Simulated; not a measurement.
A free-standing chair-type functionalised monolayer of CSiHH at its r2SCAN geometry, run in a plane-wave code at 3 levels of theory. No spin polarisation and no zero-point or thermal motion; the cell was built from a prototype and may be hypothetical.

The r2SCAN input:
```yaml
crystal:
  lattice:
    - [3.1033255725, 0.0, 0.0]
    - [-1.5516627862, 2.687558782, 0.0]
    - [0.0, 0.0, 29.870666664]
  atoms:
    - { symbol: C, position: [0.3333333333, 0.6666666667, 0.3445855296] }
    - { symbol: Si, position: [0.6666666667, 0.3333333333, 0.3254937381] }
    - { symbol: H, position: [0.3333333333, 0.6666666667, 0.3814440114] }
    - { symbol: H, position: [0.6666666667, 0.3333333333, 0.2757152606] }
  periodic: [true, true, false]
kpoints:
  mp_grid: { grid: [12, 12, 1] }
  band_path:
    path: [[0.0, 0.0, 0.0], [0.5, 0.0, 0.0], [0.3333333333, 0.3333333333, 0.0]]
    npoints: 1
hamiltonian:
  xc: r2scan
scf:
  occupations: { method: fixed }
  n_extra_bands: 5
output:
  forces: true
  stress: true
  eigenvalues: true
```

Main results, then, where recorded, the levels near the gap in eV from the Fermi energy (columns number the bands from 0), one row a point of the path (Γ, M, K):
```
Crystal: 4 atoms, lattice volume = 249.132 Å³
Symmetry: 6 space group operations
Space group: P3m1 (ITA 156)
```
```
Basis set: ecut = 500 eV, 6337 PW (Γ)
Bands: 10, of which v1, the nominal top of the filled ones, is band 5 counted from 1 (4 counted from 0)
k-points: 19 of 144 (time reversal used)
Free energy (F): -923.268260 eV
Fermi energy:    -5.581829 eV
--- Forces (eV/Å), atoms counted from 1 ---
  atom   1  C       0.00000      0.00000    -0.00001
  atom   2  Si      0.00000      0.00000      0.00029
  atom   3  H       0.00000      0.00000    -0.00013
  atom   4  H       0.00000      0.00000    -0.00006
--- 2D stress c σ (N/m, compression-positive) ---
       -0.001329       0.000000       0.000000
        0.000000      -0.001329       0.000000
        0.000000       0.000000       0.000000
  P = ½ c Tr σ = -0.0013 N/m
```
```tsv
band_2	band_3	band_4	band_5	band_6	band_7
-2.495	0.000	0.000	4.409	5.112	6.057
-4.672	-2.370	-1.692	4.545	6.712	7.654
-4.702	-4.115	-2.266	5.760	7.815	7.953
```

With r2SCAN the gap is 4.41 eV and direct, at Γ.

Question: Another run on the same cell gave
```
Basis set: ecut = 500 eV, 6337 PW (Γ)
Bands: 10, of which v1, the nominal top of the filled ones, is band 5 counted from 1 (4 counted from 0)
k-points: 7 of 36 (time reversal used)
hybrid outer 1: dexx = +1.033e-4 eV, tail = 1.88e-7 eV
hybrid outer 2: dexx = +3.872e-9 eV, tail = 9.58e-10 eV, Δε = 5.51e-4 eV, ΔF = 1.78e-3 eV/Å
Free energy (F): -923.166712 eV
Fermi energy:    -5.961116 eV
--- Forces (eV/Å), atoms counted from 1 ---
  atom   1  C       0.00000      0.00000      0.01006
  atom   2  Si      0.00000      0.00000      0.01762
  atom   3  H       0.00000      0.00000    -0.06581
  atom   4  H       0.00000      0.00000      0.03803
--- 2D stress c σ (N/m, compression-positive) ---
       -0.307770       0.000000       0.000000
        0.000000      -0.307770       0.000000
        0.000000       0.000000       0.000000
  P = ½ c Tr σ = -0.3078 N/m
```
```tsv
band_2	band_3	band_4	band_5	band_6	band_7
-2.590	0.000	0.000	4.881	5.527	6.492
-4.821	-2.465	-1.748	5.203	7.379	8.298
-4.858	-4.245	-2.358	6.430	8.516	8.640
```
Which level of theory and mesh gave it?

Answer: It is r2SCANh, judged by the exchange loop and the size of the gap (a near hybrid could fit too), on 6×6×1; the blocks that differ from the first input, but for the band path:
```yaml
kpoints:
  mp_grid: { grid: [6, 6, 1] }
hamiltonian:
  xc: r2scanh
```
With r2SCANh the gap is 4.88 eV and direct, at Γ. The mean stress, -0.3 N/m, is small, and the program warns that its thresholds are loose for a hybrid's stress.

Question: In the first input these blocks are replaced (the band path and keys that only write files left aside):
```yaml
kpoints:
  mp_grid: { grid: [6, 6, 1] }
hamiltonian:
  xc: hse06
```
What comes out?

Answer:
```
Basis set: ecut = 420 eV, 4851 PW (Γ)
Bands: 10, of which v1, the nominal top of the filled ones, is band 5 counted from 1 (4 counted from 0)
k-points: 7 of 36 (time reversal used)
Exchange kernel: α = 0.2500, screened, ω = 0.2079 Å⁻¹, Wigner–Seitz truncation, v(0) = 1043.8124 eV·Å³, q-mesh 6×6×1
hybrid outer 1: dexx = +2.743e-3 eV, tail = 3.47e-6 eV
hybrid outer 2: dexx = +3.890e-8 eV, tail = 9.41e-10 eV, Δε = 5.94e-4 eV, ΔF = 3.35e-3 eV/Å
Free energy (F): -919.677373 eV
Fermi energy:    -6.024141 eV
--- Forces (eV/Å), atoms counted from 1 ---
  atom   1  C       0.00000      0.00000      0.03834
  atom   2  Si      0.00000      0.00000      0.01851
  atom   3  H       0.00000      0.00000    -0.03379
  atom   4  H       0.00000      0.00000    -0.02307
--- 2D stress c σ (N/m, compression-positive) ---
       -0.052530       0.000000       0.000000
        0.000000      -0.052530       0.000000
        0.000000       0.000000       0.000000
  P = ½ c Tr σ = -0.0525 N/m
```
```tsv
band_2	band_3	band_4	band_5	band_6	band_7
-2.607	0.000	0.000	4.585	5.499	6.370
-4.885	-2.481	-1.773	5.205	7.333	8.147
-4.940	-4.296	-2.375	6.432	8.504	8.551
```
HSE06 gives a direct gap of 4.59 eV at Γ. The mean stress, -0.1 N/m, is small, and the program warns that its thresholds are loose for a hybrid's stress.

The hybrids run on coarser meshes, which limits their stresses and small splittings of levels.

Totals of different functionals can't be compared.

Timing: 6 timed runs behind this (inputs of 4 atoms) took 2.1 to 23 s of wall time each (median 10 s), on 4 threads of Intel Xeon 6975P-C (Granite Rapids). For example: r2SCAN single point, 3.7 s; r2SCAN relaxation, 12 s; HSE06 single point, 18 s; r2SCANh single point, 23 s. Launch command: `dft run input.yaml --threads 4 --pin off --max-ram 5529MiB --backend cpu --events-out ev --progress --plain --runs-dir out`. Each time covers all that its run computed. The hosts were shared, so the times are rough. The program was a development build.
